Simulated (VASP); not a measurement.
The system is GeSe2.

```
CELL_PARAMETERS angstrom
0.00000 3.53683 3.53683
3.53683 0.00000 3.53683
3.53683 3.53683 0.00000
ATOMIC_POSITIONS crystal
Ge 0.50000 0.50000 0.50000
Se 0.25000 0.25000 0.25000
Se 0.75000 0.75000 0.75000
```

The cell was built by a generator and needn't be a form met in nature.

| Quantity | Value |
| --- | --- |
| Program | VASP 6.6.1 |
| Task | relaxation of cell and atoms |
| Functional | PBE |
| Potentials or basis | VASP PAW PBE potentials, release 64 (Ge_d, Se) |
| Cutoff | 520 eV |
| k mesh | 4 × 4 × 4 |
| Occupations | gaussian, width 0.15 eV |
| Spin | no spin polarisation |

At the start: pressure -5.9 GPa; volume 29.50 Å³/atom.

How do energy, volume and symmetry change on relaxing?

Over 3 steps the energy falls by 124.5 meV/atom and the volume is 24.39 Å³/atom (-17.3 %); space group Fm-3m (No. 225, to 0.05 Å).

The path:
```tsv
step	energy change (eV)	largest force (eV/Å)	pressure (GPa)	volume (Å³)
1	0.0000	0.0000	-5.85	88.49
2	-0.3584	0.0000	-1.70	75.40
3	-0.3736	0.0000	0.07	73.18
```

Final structure:
```
Ge Se
1.0
     0.00000    3.31992    3.31992
     3.31992    0.00000    3.31992
     3.31992    3.31992    0.00000
Ge Se
1 2
Direct
  0.50000 0.50000 0.50000
  0.25000 0.25000 0.25000
  0.75000 0.75000 0.75000
```

Caveat: the k mesh is coarse (spacing up to 0.38 Å⁻¹), so the values aren't converged; the volume moved by over 15 % at a fixed basis, so the end points are rough.

Run time: the PBE cell relaxation behind this (3 atoms in its input) needed 10 s of wall time on one MPI rank of Intel Xeon 6975P-C (Granite Rapids). The command was `mpirun -np 1 vasp_std > vasp.out`. The host was shared, so the time is rough.
